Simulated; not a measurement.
Elements on the sites of an ideal fcc lattice, at a guessed lattice constant:

```
Al Si Cu
1.0
    -5.67314    3.78209    1.89105
     5.67314    3.78209   -1.89105
    -1.89105   -3.78209   -5.67314
Al Si Cu
6 1 13
Direct
  0.10000 0.70000 0.80000
  0.15000 0.05000 0.70000
  0.25000 0.75000 0.50000
  0.60000 0.20000 0.80000
  0.75000 0.25000 0.50000
  0.90000 0.30000 0.20000
  0.35000 0.45000 0.30000
  0.05000 0.35000 0.90000
  0.55000 0.85000 0.90000
  0.20000 0.40000 0.60000
  0.65000 0.55000 0.70000
  0.70000 0.90000 0.60000
  0.30000 0.10000 0.40000
  0.40000 0.80000 0.20000
  0.00000 0.00000 0.00000
  0.80000 0.60000 0.40000
  0.85000 0.95000 0.30000
  0.45000 0.15000 0.10000
  0.50000 0.50000 0.00000
  0.95000 0.65000 0.10000
```

Cell and atoms were relaxed without symmetry on coarser meshes and computed once more. Computed with DFT PBE, scalar-relativistic, plane waves, PAW.

Settings: cutoff 420 eV, Γ-centred mesh 6×6×6 on the computed 20-atom cell, Gaussian smearing of 0.10 eV; no spin polarisation.

The relaxation ran on 2×2×2 (shifted) k points with a smearing of 0.1 eV, from sites shaken by 0.02 Å.

Question: What does the relaxation give?

Answer: A volume of 13.02 Å³/atom and no gap on the mesh. It lies 0.13 eV/atom below the elements' standard states (static lattices, no corrections for gases). The atoms leave their sites by 0.35 Å (root mean square) and 0.64 Å at most, and the cell stretches by up to 18.7 % at fixed volume, so the lattice hasn't survived.

```
Al Si Cu
1.0
    -4.68094    4.27529    2.53819
     4.59919    3.87285   -1.97856
    -1.33170   -4.47335   -6.53261
Al Si Cu
6 1 13
Direct
  0.15247 0.68925 0.81804
  0.10228 0.07619 0.71657
  0.21890 0.74960 0.48973
  0.56389 0.23772 0.80553
  0.74817 0.24182 0.48232
  0.94389 0.27682 0.19633
  0.37830 0.38887 0.24834
  0.00776 0.36709 0.91631
  0.59449 0.83776 0.89014
  0.22462 0.40024 0.60420
  0.65702 0.54577 0.66387
  0.66810 0.94337 0.62827
  0.29434 0.10108 0.39162
  0.38235 0.78171 0.22329
  0.04245 0.97850 0.98720
  0.80275 0.64445 0.43811
  0.84333 0.95405 0.30192
  0.48796 0.11376 0.07479
  0.47000 0.50840 0.01455
  0.90785 0.65250 0.09479
```

The final mesh leaves forces up to 0.13 eV/Å and stresses up to 1.7 GPa: the relaxation ran on a coarser mesh, so the cell's shape, its bonds and its energy belong partly to that mesh.

Cost: 2 runs of about 31 core-minutes in all (earlier runs that led there not counted), on Arm Neoverse V2 (shared hosts).